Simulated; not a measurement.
The system is CuO.

```xyz
2
Lattice="0.0000 2.3273 2.3273 2.3273 0.0000 2.3273 2.3273 2.3273 0.0000" Properties=species:S:1:pos:R:3 pbc="T T T"
Cu    0.0000    0.0000    0.0000
O     1.1636    1.1636    1.1636
```

Measurements of this composition are mostly on another form, of space group No. 15.

```yaml
Program: an electronic-structure code
Task: relaxation of cell and atoms
Functional: PBE
Potentials_or_basis: built-in PAW
Cutoff: "420 eV (not typed: the program's choice for these potentials)"
k_mesh: 10 × 10 × 10
Occupations: fermi-dirac, width 0.05 eV
Spin: no spin polarisation
Hubbard_terms: Cu d U = 4.5 eV
```

At the start: volume 12.60 Å³/atom.

Problem. Where does the relaxation end?

Solution. It ends after 7 steps and the volume is 11.79 Å³/atom (-6.5 %); space group F-43m (No. 216, to 0.05 Å).

Step by step:
| step | energy change (eV) | largest force (eV/Å) | volume (Å³) |
| --- | --- | --- | --- |
| 1 | 0.0000 | 0.0000 | 25.21 |
| 2 | -0.0291 | 0.0000 | 24.47 |
| 3 | -0.0438 | 0.0000 | 23.53 |
| 4 | -0.0435 | 0.0000 | 23.64 |
| 5 | -0.0390 | 0.0000 | 23.64 |
| 6 | -0.0393 | 0.0000 | 23.57 |
| 7 | -0.0390 | 0.0000 | 23.57 |

Final structure:
```
Cu O
1.0
     0.00000    2.27576    2.27576
     2.27576    0.00000    2.27576
     2.27576    2.27576    0.00000
Cu O
1 1
Direct
  0.00000 0.00000 0.00000
  0.25000 0.25000 0.25000
```

Caveat: the plane-wave basis is chosen anew once the cell has moved, so the energies of steps on either side of that aren't comparable; the pressure holds a Pulay correction of +0.6 GPa for the finite cutoff; an odd number of electrons without spin polarisation forces a metal; a magnetic or distorted state may lie lower; the run has no spin polarisation; U without spin polarisation on a metal has little footing.

Cost: the PBE+U cell relaxation behind this (2 atoms in its input) took 11 s on 2 threads of Arm Neoverse V1, with a peak memory of 0.26 GiB. Command: `dft run input.yaml --threads 2 --pin off --max-ram 5632MiB --backend cpu --events-out ev --progress --plain --runs-dir out`. The host was shared, so the time is rough. The program was a development build.
